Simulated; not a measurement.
Band structure of Cu$_{2}$Te

```
Te Cu
1.0
     0.00000    3.08742    3.08742
     3.08742    0.00000    3.08742
     3.08742    3.08742    0.00000
Te Cu
1 2
Direct
  0.00000 0.00000 0.00000
  0.25000 0.25000 0.25000
  0.75000 0.75000 0.75000
```

Atom numbers follow the list: Te1, Cu2, Cu3.

The conventional cell has a = 6.175 Å, b = 6.175 Å, c = 6.175 Å, α = 90.00°, β = 90.00°, γ = 90.00°. Te (atom 1) has 8 Cu at 2.67 Å as nearest neighbours. Cu (atom 2) has 4 Te at 2.67 Å as nearest neighbours.

The cell was built from the fluorite type and relaxed in the same program, and has space group Fm-3m; it needn't be a known or the stable phase.

No spin–orbit coupling, which matters for the heavy atoms here.

These are results of DFT, PBE, all-electron LAPW, scalar-relativistic, not measurements.

Numerical set-up: a Γ-centred 9×9×9 k mesh, Fermi–Dirac smearing of 0.08 eV, basis error target 1 meV/atom, no spin polarisation.

Points in fractions of the reciprocal vectors of this cell: Γ (0, 0, 0), X (0.5, 0, 0.5), U (0.625, 0.25, 0.625), K (0.375, 0.375, 0.75), L (0.5, 0.5, 0.5), W (0.5, 0.25, 0.75). The path joins them by straight lines in the order Γ–X–U–K–Γ–L–W–X; legs that retrace an earlier one aren't tabulated. Energies are in eV from the Fermi level.

Problem. Metal or insulator at this level of theory?

Solution. No gap opens: metallic or semimetallic.

Problem. Tabulate bands 28 to 34, counted from the lowest band of the run, along the path.

Solution. 
| k (1/Å) | point | band 28 | band 29 | band 30 | band 31 | band 32 | band 33 | band 34 |
| --- | --- | --- | --- | --- | --- | --- | --- | --- |
| 0.00 | Γ | -2.40 | -0.20 | 0.07 | 0.07 | 0.07 | 2.31 | 2.31 |
| 0.25 |  | -2.40 | -1.11 | -0.56 | -0.56 | 1.34 | 1.48 | 3.16 |
| 0.51 |  | -2.41 | -1.77 | -1.49 | -1.49 | 0.70 | 2.07 | 4.77 |
| 0.76 |  | -2.41 | -2.21 | -2.21 | -2.14 | 0.33 | 1.54 | 6.53 |
| 1.02 | X | -2.53 | -2.53 | -2.42 | -2.24 | 0.22 | 1.27 | 7.62 |
| 1.11 |  | -2.59 | -2.57 | -2.34 | -2.23 | 0.34 | 1.38 | 7.31 |
| 1.20 |  | -2.67 | -2.67 | -2.23 | -2.21 | 0.56 | 1.76 | 6.71 |
| 1.29 |  | -2.74 | -2.73 | -2.22 | -2.06 | 0.74 | 2.45 | 6.05 |
| 1.38 | U | -2.77 | -2.76 | -2.21 | -1.88 | 0.88 | 3.35 | 5.42 |
| 1.53 |  | -2.80 | -2.74 | -2.19 | -1.94 | 1.45 | 3.90 | 4.33 |
| 1.69 |  | -2.81 | -2.73 | -2.14 | -2.05 | 2.58 | 2.91 | 4.47 |
| 1.84 |  | -2.80 | -2.74 | -2.19 | -1.94 | 1.45 | 3.90 | 4.33 |
| 2.00 | K | -2.77 | -2.76 | -2.21 | -1.88 | 0.88 | 3.35 | 5.42 |
| 2.27 |  | -2.85 | -2.51 | -2.12 | -1.24 | 1.29 | 3.78 | 4.71 |
| 2.54 |  | -2.72 | -2.06 | -1.82 | -0.55 | 1.45 | 2.66 | 3.82 |
| 2.81 |  | -2.46 | -1.31 | -0.76 | -0.08 | 0.93 | 2.12 | 2.72 |
| 3.08 | Γ | -2.40 | -0.20 | 0.07 | 0.07 | 0.07 | 2.31 | 2.31 |
| 3.30 |  | -2.47 | -1.21 | -0.16 | -0.16 | 0.53 | 2.43 | 2.69 |
| 3.52 |  | -2.64 | -2.16 | -0.50 | -0.50 | 0.27 | 3.25 | 3.25 |
| 3.74 |  | -2.84 | -2.71 | -0.71 | -0.71 | 0.05 | 3.35 | 3.35 |
| 3.96 | L | -2.99 | -2.89 | -0.78 | -0.78 | -0.01 | 3.30 | 3.30 |
| 4.14 |  | -2.92 | -2.82 | -1.37 | -1.00 | 0.76 | 2.92 | 3.75 |
| 4.32 |  | -2.85 | -2.75 | -1.89 | -1.54 | 1.71 | 2.69 | 5.03 |
| 4.50 |  | -2.81 | -2.73 | -2.14 | -2.05 | 2.58 | 2.91 | 4.47 |
| 4.68 | W | -2.80 | -2.74 | -2.21 | -2.21 | 3.28 | 3.28 | 3.83 |
| 4.81 |  | -2.77 | -2.71 | -2.22 | -2.22 | 2.13 | 2.85 | 4.54 |
| 4.93 |  | -2.73 | -2.64 | -2.25 | -2.23 | 1.16 | 2.02 | 5.84 |
| 5.06 |  | -2.65 | -2.56 | -2.32 | -2.23 | 0.47 | 1.46 | 7.02 |
| 5.19 | X | -2.53 | -2.53 | -2.42 | -2.24 | 0.22 | 1.27 | 7.62 |

Run time: the run behind this (3 atoms in its input) took 43 s of wall time on one thread (processor not recorded). The program was a development build.
